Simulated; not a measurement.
What a trial cell of Mg₂GeN₂ relaxes into

These are results of DFT PBE, scalar-relativistic, plane waves, PAW, not measurements. Cutoff 420 eV, Gaussian smearing, Γ-centred meshes. Cell and atoms relax first on a coarse mesh, the cell is then made exact in the group found at 0.06 to 0.08 Å, and last on a converged mesh; the steps can't lower the symmetry of their start. No spin polarisation.

This trial cell of Mg₂GeN₂ was written down by chemical analogy (Immm, No. 71). Its size is a guess.

```
CELL_PARAMETERS angstrom
-1.61000 2.06500 5.30000
1.61000 -2.06500 5.30000
1.61000 2.06500 -5.30000
ATOMIC_POSITIONS crystal
Mg 0.71400 0.71400 0.00000
Mg 0.28600 0.28600 0.00000
Ge 0.00000 0.00000 0.00000
N 0.14300 0.64300 0.50000
N 0.85700 0.35700 0.50000
```

Energies over the elements count from the elements' standard structures at the same level (N₂ as a molecule), with no fitted energy shifts.

Question: Where does the relaxation end?

Answer: The symmetry stays Immm (No. 71). The volume per atom shrinks by 15.6 %, from 14.1 to 11.9 Å³. The shortest distance goes from 2.20 Å (Mg–N) to 2.06 Å (Ge–N). Conventional cell: a = 3.008 Å, b = 4.314 Å, c = 9.167 Å. Mg has 4 N at 2.16–2.21 Å; Ge has 4 N at 2.06 Å; N has 2 Ge at 2.06 Å and 4 Mg at 2.16–2.21 Å.

Space group Immm (No. 71). a = 3.008 Å, b = 4.314 Å, c = 9.167 Å, α = 90.00°, β = 90.00°, γ = 90.00°
```json
{"atom": "Mg", "site": "4i", "symmetry": "mm2", "x": "0.0000", "y": "0.0000", "z": "0.6703"}
{"atom": "Ge", "site": "2a", "symmetry": "mmm", "x": "0.0000", "y": "0.0000", "z": "0.0000"}
{"atom": "N", "site": "4j", "symmetry": "mm2", "x": "0.0000", "y": "0.5000", "z": "0.6528"}
```

Question: Give its energy and gap.

Answer: The energy over the elements is −0.158 eV/atom. The gap on the 14×14×14 mesh of the 5-atom cell is 0.17 eV.

The last run used Gaussian smearing of 0.01 eV. Kohn–Sham gaps at this level usually fall short of measured ones. Small gaps are read on the mesh alone, and bands can cross between its points. A structure relaxed within its symmetry needn't be a true minimum. Another cell of the same search, in R3m, lies 0.30 eV/atom lower, so this cell isn't the stable form at this level.

Time and hardware: 3 of the runs behind this (PBE cell relaxation; inputs of 5 atoms) took 37 s to 3.6 min of wall time each, on one thread of Arm Neoverse V2. Launch command: `dft run input.yaml --threads 1 --pin off --max-ram 2560MiB --backend cpu --events-out ev --progress --plain --runs-dir out`. The hosts were shared, so the times are rough. The program was a development build.
